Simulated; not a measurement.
# LaSe (zincblende): a single-point run

The task is a single-point run on LaSe (zincblende). The structure is shown as the input types it.

Program: an electronic-structure code. Level of theory: DFT PBE, scalar-relativistic, plane waves, PAW. These are calculated values, not measurements.

3 further runs of the same task are left out: 3 set aside as unsound or not needed.

### Step 1. Starting point

It takes space group F-43m (No. 216, cubic). The conventional cell has a = 6.784 Å, b = 6.784 Å, c = 6.784 Å, α = 90.00°, β = 90.00°, γ = 90.00°. Around La (site symmetry -43m) lie 4 Se at 2.94 Å. Se (site symmetry -43m) has 4 La at 2.94 Å as nearest neighbours.

Coordinates:

```
La Se
1.0
     0.00000    3.39197    3.39197
     3.39197    0.00000    3.39197
     3.39197    3.39197    0.00000
La Se
1 1
Direct
  0.00000 0.00000 0.00000
  0.25000 0.25000 0.25000
```

### Step 2. Input and run

File input.yaml:

```yaml
crystal:
  lattice:
    - [0.0, 3.3919685921, 3.3919685921]
    - [3.3919685921, 0.0, 3.3919685921]
    - [3.3919685921, 3.3919685921, 0.0]
  atoms:
    - { symbol: La, position: [0.0, 0.0, 0.0] }
    - { symbol: Se, position: [0.25, 0.25, 0.25] }
basis:
  ecutwfc: 420
  ecutrho_ratio: 4
kpoints:
  mp_grid: { grid: [6, 6, 6] }
hamiltonian:
  xc: pbe
scf:
  occupations: { method: gaussian, width: 1.0 }
  max_iter: 60
output:
  forces: true
  stress: true
```

The run is started by

```sh
> dft run input.yaml --threads 4 --pin off --max-ram 6144MiB --backend cpu --events-out ev --progress --plain --runs-dir out
```

What happens when this is run?

The run converged and reported no error. That alone doesn't make the input a sound one.

Look at the input: scf.occupations.width is 1.0. The width is far wider than usual, so occupations near the Fermi level are blurred and the entropy term grows.

Run again and compare: set scf.occupations.width to 0.05.

Time and hardware: of two timed runs behind this (inputs of 2 atoms), the shorter took 1 s of wall time and the longer 1.3 s, on 4 threads of Intel Xeon Platinum 8259CL (Skylake/Cascade Lake). Of these: PBE single point, 1 s. The hosts were shared, and the program was a development build.
